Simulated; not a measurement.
All numbers below come from DFT PBE, scalar-relativistic, plane waves, PAW. All cells share a 420 eV cutoff and Γ-centred k meshes spaced at most about 0.3 Å⁻¹ (about 0.25 or finer for metals, 2π included). Spin is collinear in cells that carry moments; the others ran without spin or lost their moments.

All energies are static (0 K, no zero-point motion).

Question: Order these relaxed structures of TiW3C4 by energy, lowest first, with the energy over the lowest of them.
1.
(no moments)
```
Ti W C
1.0
     5.88273    0.00000    0.00000
    -2.94136    5.09459    0.00000
     0.00000    0.00000    2.82304
Ti W C
1 3 4
Direct
  0.00000 0.00000 0.00000
  0.50151 0.00303 0.00000
  0.50151 0.49849 0.00000
  0.99697 0.49849 0.00000
  0.82965 0.17035 0.50000
  0.82965 0.65930 0.50000
  0.34070 0.17035 0.50000
  0.33333 0.66667 0.50000
```

2.
(parallel moments up to 0.3 μB)
```
Ti W C
1.0
     2.93953    0.00000    0.00000
    -1.46977    2.54571    0.00000
     0.00000    0.00000   11.30348
Ti W C
1 3 4
Direct
  0.00000 0.00000 0.00000
  0.00000 0.00000 0.75240
  0.00000 0.00000 0.24760
  0.00000 0.00000 0.50000
  0.66667 0.33333 0.87122
  0.66667 0.33333 0.12878
  0.66667 0.33333 0.37550
  0.66667 0.33333 0.62450
```

3.
(no moments)
```
Ti W C
1.0
     3.09012    0.00000    0.00000
     0.00000    3.09012    0.00000
     0.00000    0.00000    8.69477
Ti W C
1 3 4
Direct
  0.50000 0.50000 0.50000
  0.00000 0.00000 0.74289
  0.50000 0.50000 0.00000
  0.00000 0.00000 0.25710
  0.00000 0.00000 0.00000
  0.50000 0.50000 0.25248
  0.00000 0.00000 0.50000
  0.50000 0.50000 0.74752
```

Answer: 2 (0 meV/atom), 1 (61 meV/atom), 3 (84 meV/atom). Forms: cell 2 P-6m2; cell 1 P-6m2; cell 3 P4/mmm. Counting C atoms around Ti and W (those within 1.25 times the shortest such distance or 1.15 times the sum of covalent radii): cell 2 has Ti 6, W 6; cell 1 has Ti 6, W 6; cell 3 has Ti 6, W 6. All come from invented guesses. Shaken at random and relaxed again, cell 1 came back.

The k mesh leaves some 4 meV/atom of noise in the energy of each metallic cell. These runs have no spin–orbit coupling, which can matter for W. The magnetic state reached may not be the lowest. Cells without such a test can be saddle points. Some types were kept out of the candidates beforehand, so the set may lack a known form.
